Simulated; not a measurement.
A 12-atom cell of SnGe3O8 built on the rutile structure, 12 atoms and 104 valence electrons in a cell of about 120 Å³, was run 10 times, each time on 1 × NVIDIA H100 80GB HBM3 with 2 threads of AMD EPYC 7R13 Processor (Zen 3) (shared host). The times are single readings and vary with the host's load.

```tsv
run	k mesh	irreducible k	cutoff (eV)	plane waves	bands	SCF iterations	wall time	peak host memory (GiB)
relaxation, PBE	6×6×4	39	420	2465	64	58	?	?
relaxation, r2SCAN	6×6×4	39	500	3065	64	44	?	?
bands, PBE	6×6×4	39	420	2347	59	7	14 s	1.1
single point, r2SCAN	6×6×4	39	500	3065	59	8	8.1 s	1.3
single point, HSE06	4×4×4	21	420	2347	59	17	86 s	3.5
single point, PBE+SOC	6×6×4	39	420	2347	118	11	?	?
field response, r2SCAN	6×6×4	76	500	3065	64	16	2.5 min	4.3
relaxation, PBEsol	6×6×4	39	420	2387	64	54	?	?
Γ phonons, PBEsol	4×4×4	36	420	2387	64	16	74 s	2.7
single point, PBE0	4×4×4	21	420	2347	59	17	?	?
```

Question: Estimate the missing times and memories.

Answer:
```json
{"run": "relaxation, r2SCAN", "wall time": "21 s", "peak host memory (GiB)": "1.2"}
{"run": "single point, PBE+SOC", "wall time": "19 s", "peak host memory (GiB)": "1.6"}
{"run": "single point, PBE0", "wall time": "82 s", "peak host memory (GiB)": "3.5"}
{"run": "relaxation, PBE", "wall time": "30 s", "peak host memory (GiB)": "1.2"}
{"run": "relaxation, PBEsol", "wall time": "38 s", "peak host memory (GiB)": "1.2"}
```

Only the levels marked +SOC include spin-orbit coupling.
